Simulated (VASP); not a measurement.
A VASP 6.6.1 single-point calculation on GaP

INCAR

```
LASPH = .TRUE.
NSW = 0
EDIFF = 1E-7
ALGO = All
ISMEAR = -1
NELM = 57
PREC = Accurate
GGA = PE
LCHARG = .FALSE.
LWAVE = .FALSE.
SIGMA = 0.02
LREAL = .FALSE.
NBANDS = 16
ISIF = 2
IBRION = -1
ENCUT = 520
```

KPOINTS

```
KPOINTS created by Atomic Simulation Environment
0
Gamma
6 6 6
0 0 0
```

POSCAR

```
Ga P
 1.0000000000000000
     3.2826000000000000    0.0001000000000000   -0.0117000000000000
     0.0001000000000000    3.2650000000000001    0.1052000000000000
    -0.0117000000000000    0.1052000000000000    3.1707000000000001
 Ga  P
   1   1
Cartesian
  2.9870961400000002  3.1461310800000004  0.3133796300000000
  1.7341874800000001  1.5124507100000000  1.4792224100000000
```

The recommended PBE PAW datasets give the neutral cell 18 valence electrons.

Command

```
mpirun -np 1 vasp_std
```

Problem. How does this run end, and what does it give?

Solution. It converged. Results: gap between bands v and c on the k mesh -3.21 eV (bands overlap: a metal); least direct gap on the k mesh 0.40 eV; pressure 5.3 GPa; largest force 0.88 eV/Å. Band v is the last that the valence electrons fill when counted band by band, and c is the next.

OSZICAR

```
N       E                     dE             d eps       ncg     rms           ort
DAV:   1     0.789235876098E+02    0.78924E+02   -0.90364E+03  1792   0.194E+03
DAV:   2    -0.235984313717E+01   -0.81283E+02   -0.77599E+02  1792   0.315E+02
DAV:   3    -0.759216727736E+01   -0.52323E+01   -0.51943E+01  1792   0.609E+01
DAV:   4    -0.766528903923E+01   -0.73122E-01   -0.73098E-01  1792   0.754E+00
DAV:   5    -0.766667232187E+01   -0.13833E-02   -0.13833E-02  1792   0.962E-01
SDA:   6    -0.732355783488E+01    0.34311E+00   -0.13833E-02  1792   0.749E+00   0.000E+00
CGA:   7    -0.746406050401E+01   -0.14050E+00   -0.14131E+00  1792   0.180E+00   0.327E-01
CGA:   8    -0.750926558132E+01   -0.45205E-01   -0.45397E-01  1792   0.230E-01  -0.200E-02
CGA:   9    -0.751498279719E+01   -0.57172E-02   -0.57178E-02  1792   0.668E-02  -0.131E-04
CGA:  10    -0.751699748264E+01   -0.20147E-02   -0.20181E-02  1792   0.969E-03  -0.374E-04
CGA:  11    -0.751723379029E+01   -0.23631E-03   -0.23649E-03  1792   0.261E-03  -0.640E-05
CGA:  12    -0.751731356274E+01   -0.79772E-04   -0.79573E-04  1792   0.379E-04   0.230E-05
CGA:  13    -0.751732365426E+01   -0.10092E-04   -0.10058E-04  1792   0.153E-04   0.991E-06
CGA:  14    -0.751732828502E+01   -0.46308E-05   -0.46183E-05  1792   0.254E-05   0.208E-06
CGA:  15    -0.751732904218E+01   -0.75716E-06   -0.76839E-06  1792   0.120E-05  -0.183E-06
CGA:  16    -0.751732942366E+01   -0.38148E-06   -0.39268E-06  1792   0.263E-06  -0.111E-06
CGA:  17    -0.751732949428E+01   -0.70616E-07   -0.70343E-07  1792   0.101E-06  -0.106E-07
   1 F= -.75173295E+01 E0= -.75166635E+01  d E =-.133208E-02
```

Standard output (part)

```
POSCAR found type information on POSCAR GaP
 POSCAR found :  2 types and       2 ions
 LDA part: xc-table for (Slater+PW92), standard interpolation
 POSCAR, INCAR and KPOINTS ok, starting setup
 WAVECAR not read
 entering main loop
 gam= 0.000 g(H,U,f)=  0.364E+00 0.273E+00 0.112E+00 ort(H,U,f) = 0.000E+00 0.000E+00 0.000E+00
 gam= 0.000 trial= 0.400  step=  0.3773 mean=  0.4000
 gam= 0.240 g(H,U,f)=  0.115E+00 0.461E-01 0.191E-01 ort(H,U,f) =-0.117E+00 0.107E+00 0.432E-01
 gam= 0.240 trial= 0.398  step=  0.4838 mean=  0.3977
 gam= 0.128 g(H,U,f)=  0.209E-01 0.182E-02 0.315E-03 ort(H,U,f) =-0.165E-01 0.112E-01 0.333E-02
 gam= 0.128 trial= 0.406  step=  0.5025 mean=  0.4063
 gam= 0.290 g(H,U,f)=  0.610E-02 0.562E-03 0.188E-04 ort(H,U,f) =-0.129E-02 0.117E-02 0.109E-03
 gam= 0.290 trial= 0.416  step=  0.6044 mean=  0.4160
 gam= 0.145 g(H,U,f)=  0.915E-03 0.512E-04 0.252E-05 ort(H,U,f) =-0.274E-03 0.231E-03 0.547E-05
 gam= 0.145 trial= 0.435  step=  0.4910 mean=  0.4348
 gam= 0.269 g(H,U,f)=  0.247E-03 0.134E-04 0.766E-06 ort(H,U,f) =-0.499E-04 0.415E-04 0.191E-05
 gam= 0.269 trial= 0.440  step=  0.6139 mean=  0.4404
 gam= 0.145 g(H,U,f)=  0.353E-04 0.246E-05 0.172E-06 ort(H,U,f) =-0.742E-05 0.930E-05 0.422E-06
 gam= 0.145 trial= 0.458  step=  0.5257 mean=  0.4578
 gam= 0.403 g(H,U,f)=  0.143E-04 0.995E-06 0.494E-07 ort(H,U,f) =-0.155E-05 0.241E-05 0.123E-06
 gam= 0.403 trial= 0.465  step=  0.5885 mean=  0.4646
...
```

On sound settings PBE gives a gap of -3.21 eV on its mesh and a pressure of 5.3 GPa for the intended cell.

The VASP run behind this (2 atoms in its input) needed 15 s on one MPI rank of Intel Xeon 6975P-C. The host was shared, so the time is rough.
